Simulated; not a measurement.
All numbers below come from DFT PBE, scalar-relativistic, plane waves, PAW. Cutoff 420 eV, Γ-centred meshes of about 0.25 Å⁻¹ or finer for metals and 0.3 Å⁻¹ for insulators (2π included), Gaussian smearing. No spin polarisation.

This relaxed CsSi4Sb2 cell comes from a structure search over trial cells.

```
Cs Si Sb
1.0
     0.00000    4.69588    5.55041
     3.82097    0.00000    5.55041
     3.82097    4.69588    0.00000
Cs Si Sb
1 4 2
Direct
  0.00000 0.00000 0.00000
  0.73206 0.48338 0.51662
  0.26794 0.51662 0.48338
  0.48338 0.73206 0.26794
  0.51662 0.26794 0.73206
  0.75000 0.75000 0.75000
  0.25000 0.25000 0.25000
```

Problem. Is this structure dynamically stable?

Solution. As far as tested, yes. The phonons at Γ show no imaginary mode. (Phonon run: 6×6×6 k mesh, Gaussian smearing of 0.10 eV.) After random moves of the atoms it relaxes back. Other q points weren't tested. The optical modes at Γ run from 48 to 415 cm⁻¹. Around Cs lie 4 Si at 3.73 Å, 8 Sb at 4.11 Å and 8 Si at 4.17 Å; Si has 2 Si at 2.34–2.39 Å, 2 Sb at 2.75 Å, 1 Si at 3.34 Å, 1 Cs at 3.73 Å, 1 Si at 3.94 Å and 2 Cs at 4.17 Å; Sb has 4 Si at 2.75 Å, 2 Sb at 3.82 Å and 4 Cs at 4.11 Å.

These runs have no spin–orbit coupling, which can matter for Sb. Phonons of metals hang on the k mesh and the smearing.

Wall time of the runs, where recorded: PBE phonon run, 4.5 min on 3 threads; PBE cell relaxation (7 atoms), 7.7 min on one thread. They ran on Arm Neoverse V2. Each time covers all that its run computed. The hosts were shared, so the times are rough. The program was a development build.
